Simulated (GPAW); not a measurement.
NiO:

```xyz
2
Lattice="2.5046 0.0000 0.0000 0.0000 2.5046 0.0000 0.0000 0.0000 2.5046" Properties=species:S:1:pos:R:3 pbc="T T T"
Ni    0.0000    0.0000    0.0000
O     1.2523    1.2523    1.2523
```

Measurements of this composition are mostly on another form, of space group No. 225.

Base run:

```yaml
Program: GPAW 26.7.0
Functional: r2SCAN
Potentials_or_basis: GPAW PAW data sets (gpaw-data 1.2.1)
Cutoff: 800 eV
Basis: pw
k_mesh: 11 × 11 × 11
Occupations: fermi-dirac, width 0.05 eV
Spin: collinear spin, ferromagnetic start
Starting_moments: "[1.0, 0.0] μB"
Hubbard_terms: Ni d U = 8 eV
```

Its results: band gap on the k mesh none (metal or under the smearing width); pressure 29.2 GPa; net moment 2.00 μB per cell; site moments Ni +1.65; O +0.28 μB.

Q: The run is repeated on the same cell with these changes: hubbard terms from Ni d U = 8 eV to Ni d U = 1 eV. What comes out?

A: Band gap on the k mesh none (metal or under the smearing width); pressure 33.8 GPa; net moment 2.00 μB per cell; site moments Ni +1.54; O +0.36 μB.

Caveats: the stock nickel data set gives pressures a few GPa off other programs; the pressure on the cell as given is tens of GPa; the PAW data sets were made with another functional, which shifts forces and pressure a little; a cell with one magnetic atom can't hold antiferromagnetic order, which such compounds often take.

Not every run made on this cell is shown here.

Of two timed runs behind this (r2SCAN+U single point; inputs of 2 atoms), the shorter took 3.5 min of wall time and the longer 3.7 min, on one thread of Arm Neoverse V1. The hosts were shared with other jobs, which can slow a run.
